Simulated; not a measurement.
Level: PBE, collinear spin; 420 eV; 5×5×2 (shifted by 0, 0.5, 0 steps) mesh; fermi-dirac occupations (width 0.0329 eV); the program, fixed geometry. The cell carries a charge of +1 e on a uniform background.

Computed maps in the lattice plane spanned by a (left to right, 3.86 Å, 12 points from zero) and b (bottom to top, 3.88 Å, 12 points from zero), 90° apart, at height 0.852 along c. The fields are smooth PAW ones with compensation charges, not the true ones near nuclei.

Valence density. Digits on a logarithmic scale: 0 up to 0.03 e/Å³, each further digit a factor of 1.6, 9 from 1.3 e/Å³ up:
```
233589998532
444468886433
666556665445
899755655457
999966665568
999976665568
999865554457
788655554346
555456665434
333579997432
223689998532
224699999632
```

The cell is LuBi2ClO4. Which atoms lie within 0.2 Å of this plane, and where (fractions of a and b)?

O at (0.50, 0.02), O at (0.09, 0.52). The whole cell:
```xyz
8
Lattice="3.8559 0.0068 0.0028 0.0068 3.8821 0.0009 0.0064 0.0020 8.9559" Properties=species:S:1:pos:R:3 pbc="T T T"
Cl    0.0299    3.6388    4.3699
Lu    0.0695    3.8712    0.1217
O     1.9221    0.0641    7.6359
O     0.3615    2.0089    7.7221
O     2.2308    3.7881    1.3159
O     3.8327    1.9573    1.2832
Bi    2.0778    2.1025    6.5602
Bi    1.8299    1.8327    2.5533
```

The state carries no moments; the state need not be the lowest.

Origin: a known structure type with other elements, at an estimated volume, so it need not be a known compound. Caveats: an odd electron count with no moments left, so an order that this cell can't hold may lie lower; the k mesh is coarse if the cell is a metal; atoms or cell far from equilibrium; charged cell with a uniform background.

Time and hardware: the run behind this (8 atoms in its input) took 94 s of wall time on one thread (processor not recorded). Command: `dft run input.yaml --threads 1 --pin off --max-ram 2560MiB --backend cpu --events-out ev --progress --plain --runs-dir out`. The program was a development build.
